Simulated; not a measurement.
# Cell size: Cu started on a Si site in diamond Si, PBEsol

Calculated with an electronic-structure code (density functional theory, PAW, plane waves); no spin–orbit coupling unless a column names it. The same defect in supercells of different size, relaxed with PBEsol. Formation energies against the elements, Fermi level at the valence top; assumed dielectric constant 11.7. The cell of about 128 atoms has the shape of the primitive cell, so its k point is another point of the crystal's zone.

| charge | atoms | k point | without corrections (eV) | monopole (eV) | alignment (eV) | corrected (eV) | moment (μB) | wall time, shared host (relaxation) |
| --- | --- | --- | --- | --- | --- | --- | --- | --- |
| +1 | 64 | (¼, ¼, ¼) | 1.82 | 0.16 | 0.00 | 1.98 | 0 (no spin) | 4.9 s on NVIDIA GB300 |
| +1 | 128 | (¼, ¼, ¼) | 1.59 | 0.13 | -0.04 | 1.68 | 0.0 | 29 s on NVIDIA GB300 |
| 0 | 64 | (¼, ¼, ¼) | 1.96 | 0.00 | 0.00 | 1.96 | 1.0 | 100 s on 7 threads of Neoverse-V2 |
| 0 | 128 | (¼, ¼, ¼) | 1.83 | 0.00 | 0.00 | 1.83 | 1.0 | 12 s on NVIDIA GB200 |
| 0 | 216 | (¼, ¼, ¼) | 2.14 | 0.00 | 0.00 | 2.14 | 1.0 | 23 s on NVIDIA GB200 |
| −1 | 64 | (¼, ¼, ¼) | 2.16 | 0.16 | -0.07 | 2.25 | 2.0 | 7 s on NVIDIA GB300 |
| −1 | 128 | (¼, ¼, ¼) | 2.16 | 0.13 | -0.01 | 2.28 | 2.0 | 8.2 s on NVIDIA GB200 |

Question: How far do the cells differ, before and after the corrections?

Answer: q = +1: 0.23 eV before, 0.30 eV after; q = 0: 0.31 eV; q = −1: 0.00 eV before, 0.03 eV after. What remains can come from the overlap of the defect's states with their images, strain, the one k point and ends in slightly different structures.
